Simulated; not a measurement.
TiOS as a Janus 1T monolayer, relaxed with r2SCAN, was run under altered settings. All numbers are computed, without spin polarisation but where a row says otherwise.

```yaml
crystal:
  lattice:
    - [3.16677, 0.00000, 0.00000]
    - [-1.58338, 2.74250, 0.00000]
    - [0.00000, 0.00000, 29.53605]
  atoms:
    - { symbol: Ti, position: [0.00000, 0.00000, 0.31361] }
    - { symbol: O, position: [0.33333, 0.66667, 0.34020] }
    - { symbol: S, position: [0.66667, 0.33333, 0.26032] }
```
The sheet repeats along a and b alone.

The base run's other keys:
```yaml
crystal:
  periodic: [true, true, false]
kpoints:
  mp_grid: { grid: [6, 6, 1] }
hamiltonian:
  xc: hse06
scf:
  occupations: { method: fixed }
  n_extra_bands: 4
```

It takes 27 iterations with 4983 plane waves at 420 eV and 7 k points, and leaves a mean stress of -0.90 N/m. The gap over this mesh is 1.444 eV. It ran on 4 threads of Arm Neoverse N1, on a shared host.

Outcomes, with energy and stress as changes against the base:
```tsv
setting	outcome	ΔF (meV/atom)	Δ mean stress (N/m)	gap on the mesh (eV)	iterations	wall time
PBE hybrid, exx coeff 0.4, omega 0.1 1/Å	converged	–	-1.1	2.567	29	110 s
PBE hybrid, exx coeff 0.75, omega 0.3 1/Å	converged	–	-2.8	3.128	35	2.2 min
```
A dash marks a value that wasn't obtained or can't be compared. Stress is positive in compression. The base took 110 s.

- PBE hybrid, exx coeff 0.4, omega 0.1 1/Å. That is 40 % exact exchange, screened with ω = 0.1 1/Å, against HSE06's 25 % screened at 0.208 1/Å. The mean stress moves by -1.1 N/m and the gap on the mesh by +1.123 eV (to 2.567). Totals of different functionals aren't comparable. The program warns that on this mesh the truncation of the exchange isn't bounded, so part of the change can be an error of the mesh.
- PBE hybrid, exx coeff 0.75, omega 0.3 1/Å. That is 75 % exact exchange, screened with ω = 0.3 1/Å, against HSE06's 25 % screened at 0.208 1/Å. The mean stress moves by -2.8 N/m and the gap on the mesh by +1.684 eV (to 3.128). Totals of different functionals aren't comparable.

The stress of a hybrid is loosely converged in these runs.

The meshes of the hybrids are coarse, so their gaps aren't converged to the digits shown.
